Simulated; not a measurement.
# YTe (rocksalt): how the settings move a single-point run

How sensitive is a single-point run of YTe (rocksalt) to its settings? A reference run comes first, then three runs with altered input.

Method: reference: DFT PBE, scalar-relativistic, plane waves, PAW.

1 further run of the same task is left out (it didn't finish). Runs told in other sessions of the task aren't counted.

**1. The structure to begin with**

It takes space group Fm-3m (No. 225, cubic). The conventional cell has a = 6.095 Å, b = 6.095 Å, c = 6.095 Å, α = 90.00°, β = 90.00°, γ = 90.00°. Y (site symmetry m-3m) has 6 Te at 3.05 Å in its first shell of neighbours. Te (site symmetry m-3m) has 6 Y at 3.05 Å in its first shell of neighbours.

Structure file:

```cif
data_structure
_symmetry_space_group_name_H-M 'Fm-3m'
_symmetry_Int_Tables_number 225
_cell_length_a 6.0950
_cell_length_b 6.0950
_cell_length_c 6.0950
_cell_angle_alpha 90.000
_cell_angle_beta 90.000
_cell_angle_gamma 90.000
_cell_volume 226.42
loop_
_atom_site_label
_atom_site_type_symbol
_atom_site_symmetry_multiplicity
_atom_site_Wyckoff_symbol
_atom_site_fract_x
_atom_site_fract_y
_atom_site_fract_z
_atom_site_occupancy
Y1 Y 4 b 0.50000 0.00000 0.00000 1
Te1 Te 4 a 0.00000 0.00000 0.00000 1
```

**2. The reference run**

input.yaml reads:

```yaml
crystal:
  lattice:
    - [0.0, 3.0474995183, 3.0474995183]
    - [3.0474995183, 0.0, 3.0474995183]
    - [3.0474995183, 3.0474995183, 0.0]
  atoms:
    - { symbol: "Y", position: [0.5, 0.5, 0.5] }
    - { symbol: Te, position: [0.0, 0.0, 0.0] }
basis:
  ecutwfc: 420
  ecutrho_ratio: 4
kpoints:
  mp_grid: { grid: [6, 6, 6] }
hamiltonian:
  xc: pbe
scf:
  occupations: { method: gaussian, width: 0.05 }
output:
  forces: true
  stress: true
  eigenvalues: true
```

Run with:

```sh
dft run input.yaml --threads 4 --pin off --max-ram 8192MiB --backend cpu --events-out ev --progress --plain --runs-dir out
```

**3. Variant: ecutwfc 600 eV, lower_state_search light**

input.yaml, as its differences from that of step 2:

```diff
@@ -9,3 +9,3 @@
 basis:
-  ecutwfc: 420
+  ecutwfc: "600 eV"
   ecutrho_ratio: 4
@@ -17,2 +17,3 @@
   occupations: { method: gaussian, width: 0.05 }
+  lower_state_search: light
 output:
@@ -20,2 +21,5 @@
   stress: true
-  eigenvalues: true
+  write_density: true
+  write_potential: true
+  elf: true
+  volumetric_format: npy
```

**4. Variant: pseudopotentials.kind paw, pseudopotentials.source jth**

input.yaml, as its differences from that of step 2:

```diff
@@ -15,2 +15,3 @@
   xc: pbe
+  pseudopotentials: { kind: paw, source: jth }
 scf:
@@ -20,2 +21 @@
   stress: true
-  eigenvalues: true
```

**5. Changing settings: lower_state_search full**

input.yaml, as its differences from that of step 2:

```diff
@@ -17,2 +17,3 @@
   occupations: { method: gaussian, width: 0.05 }
+  lower_state_search: full
 output:
@@ -20,2 +21 @@
   stress: true
-  eigenvalues: true
```

Before running it: what results should come out? Wanted: for each run, ending; energy change; pressure; gap; force.

As calculated:

| run | ending | energy change | pressure (GPa) | gap (eV) | force (eV/Å) | cycles | time |
| --- | --- | --- | --- | --- | --- | --- | --- |
| reference | converged | 0 | 2.5 | 0.00 | 0.00 | 6 | 0.84 s |
| 1: ecutwfc 600 eV, lower_state_search light | converged | -0.6 meV/atom | 2.5 | 0.00 | 0.00 | 6 | 0.65 s |
| 2: pseudopotentials.kind paw, pseudopotentials.source jth | converged | not comparable | 2.4 | 0.00 | 0.00 | 6 | 0.27 s |
| 3: lower_state_search full | converged | 0.0 meV/atom | 2.5 | 0.00 | 0.00 | 6 | 7.1 s |

Times don't compare one to one where runs were asked for different outputs or read a saved state (see the inputs); cycles may leave out searches for a lower state.

Residual by cycle in the longest SCF loop of each run; runs are numbered as in the table. The quantity is the density residual dr2, in eV.

```csv
cycle,reference,run 1,run 2,run 3
1,8.6e-4,8.6e-4,0.189,8.6e-4
2,1.6e-4,1.5e-4,0.0522,1.6e-4
3,4.1e-5,4.1e-5,0.00129,4.1e-5
4,1.8e-6,1.8e-6,3.6e-5,1.8e-6
5,9.9e-8,1.1e-7,1.5e-7,9.9e-8
6,2.5e-9,2.6e-9,9.3e-9,2.5e-9
```

**Reading.** Of the converged runs whose energies compare with the reference's, «ecutwfc 600 eV, lower_state_search light» moves the energy most (-0.6 meV/atom) and «lower_state_search full» least (0.0 meV/atom). Run 2 ran under the cutoff that the potentials recommend, as the log warns, so basis error is mixed into its values, and swamps them where the cutoff is far short.

Run times: 4 timed runs behind this (inputs of 2 atoms) needed 0.27 to 7.1 s of wall time each, on 4 threads of Arm Neoverse V2. Of these: PBE single point, 0.84 s. The hosts were shared, and the program was a development build.
